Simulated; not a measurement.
Computed with DFT PBE, scalar-relativistic, plane waves, PAW. All cells share a 420 eV cutoff and Γ-centred k meshes spaced at most about 0.3 Å⁻¹ (about 0.25 or finer for metals, 2π included). Cells run with spin keep no moment; the others have no spin polarisation.

These are static total energies at zero pressure.

Two relaxed structures of Ca2RuO3:

A.

```
CELL_PARAMETERS angstrom
-1.64697 1.87130 6.40681
1.64697 -1.87130 6.40681
1.64697 1.87130 -6.40681
ATOMIC_POSITIONS crystal
Ca 0.34540 0.34540 0.00000
Ca 0.65460 0.65460 0.00000
Ru 0.00000 0.00000 0.00000
O 0.50000 0.00000 0.50000
O 0.83404 0.83404 0.00000
O 0.16596 0.16596 0.00000
```

B.

```
CELL_PARAMETERS angstrom
-1.68667 2.32895 4.71067
1.68667 -2.32895 4.71067
1.68667 2.32895 -4.71067
ATOMIC_POSITIONS crystal
Ca 0.66658 0.66658 0.00000
Ca 0.33343 0.33343 0.00000
Ru 0.00000 0.00000 0.00000
O 0.85056 0.35056 0.50000
O 0.14944 0.64944 0.50000
O 0.50000 0.00000 0.50000
```

Task: Which is lower in energy, and by how much?

Result: A is lower, by 150 meV/atom. A has space group Immm (No. 71), 13.2 Å³/atom and no gap on its mesh; B has space group Immm (No. 71), 12.3 Å³/atom and no gap. Counting O atoms around Ca and Ru (those within 1.25 times the shortest such distance or 1.15 times the sum of covalent radii; a plus sign parts nearer from farther groups), A has Ca 7, Ru 2+2 and B has Ca 6, Ru 6. The lower one is the more open, so pressure narrows the difference. In A, around Ca lie 1 O at 2.30 Å, 6 O at 2.50–2.58 Å and 4 Ru at 3.18 Å; Ru is surrounded by 2 O at 1.87 Å, 2 O at 2.13 Å and 8 Ca at 3.18 Å; around O on a site of symmetry mmm lie 2 Ru at 1.87 Å and 4 Ca at 2.58 Å; 1 more site not described. In B, Ca has 6 O at 2.30–2.42 Å, 7 Ca at 3.14–3.37 Å and 5 Ru at 3.14–3.28 Å; Ru has 4 O at 2.20 Å, 2 O at 2.33 Å and 10 Ca at 3.14–3.28 Å; O on a site of symmetry mm2 has 2 Ru at 2.20 Å and 4 Ca at 2.33–2.42 Å; 1 more site not described. Both come from invented guesses.

A magnetic state wasn't ruled out in cells without spin, among them Immm at 13.2 Å³/atom. Cells relaxed within their symmetry can be saddle points.
